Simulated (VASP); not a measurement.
**VASP 6.6.1 run: KH**

INCAR

```
LREAL = .FALSE.
PREC = Accurate
ISMEAR = -1
GGA = PE
SIGMA = 0.02
LCHARG = .FALSE.
ISIF = 2
NBANDS = 12
IBRION = -1
NELM = 75
NSW = 0
LWAVE = .FALSE.
LASPH = .TRUE.
EDIFF = 1E-7
NELECT = 9.5
ENCUT = 520
```

KPOINTS

```
KPOINTS created by Atomic Simulation Environment
0
Gamma
8 8 8
0 0 0
```

POSCAR

```
K  H
 1.0000000000000000
     0.0000000000000000    2.8291145075731059    2.8291145075731059
     2.8291145075731059   -0.0000000000000000    2.8291145075731059
     2.8291145075731059    2.8291145075731059    0.0000000000000000
 K   H
   1   1
Cartesian
  0.0000000000000000  0.0000000000000000  0.0000000000000000
  2.8291145075731059  2.8291145075731059  2.8291145075731059
```

The recommended PBE PAW datasets give the neutral cell 10 valence electrons.

Command

```
mpirun -np 1 vasp_std
```

How does this run end, and what does it give?

It converged. Results: pressure -4.2 GPa.

OSZICAR

```
N       E                     dE             d eps       ncg     rms          rms(c)
DAV:   1     0.497444359604E+02    0.49744E+02   -0.39159E+03   696   0.637E+02
DAV:   2    -0.204327131067E+01   -0.51788E+02   -0.50579E+02   840   0.193E+02
DAV:   3    -0.370300760635E+01   -0.16597E+01   -0.16483E+01   972   0.269E+01
DAV:   4    -0.376360851574E+01   -0.60601E-01   -0.60552E-01   984   0.438E+00
DAV:   5    -0.376412815048E+01   -0.51963E-03   -0.51962E-03   936   0.428E-01    0.228E+00
DAV:   6    -0.388871366805E+01   -0.12459E+00   -0.11045E-01   860   0.195E+00    0.160E+00
DAV:   7    -0.385949094923E+01    0.29223E-01   -0.93619E-02   964   0.128E+00    0.380E-01
DAV:   8    -0.386256629635E+01   -0.30753E-02   -0.71195E-03   792   0.390E-01    0.209E-01
DAV:   9    -0.386494522010E+01   -0.23789E-02   -0.22691E-03   796   0.239E-01    0.698E-02
DAV:  10    -0.386500357713E+01   -0.58357E-04   -0.75633E-05  1016   0.604E-02    0.238E-02
DAV:  11    -0.386505246761E+01   -0.48890E-04   -0.79154E-05   788   0.386E-02    0.621E-03
DAV:  12    -0.386505390775E+01   -0.14401E-05   -0.21803E-06   864   0.905E-03    0.359E-03
DAV:  13    -0.386505391780E+01   -0.10048E-07   -0.18193E-07   956   0.268E-03
   1 F= -.38650539E+01 E0= -.38618855E+01  d E =-.633691E-02
```

Standard output (part)

```
POSCAR found type information on POSCAR K H
 POSCAR found :  2 types and       2 ions
 LDA part: xc-table for (Slater+PW92), standard interpolation
 POSCAR, INCAR and KPOINTS ok, starting setup
 WAVECAR not read
 entering main loop
 the old and the new charge density differ
    0.228E+00
```

The cell is charged and sits in a uniform background.

On sound settings PBE gives a gap of 3.44 eV on its mesh and a pressure of 0.3 GPa for the intended cell.

The VASP run behind this (2 atoms in its input) needed 17 s of wall time on one MPI rank of Intel Xeon Platinum 8488C. The host was shared, so the time is rough.
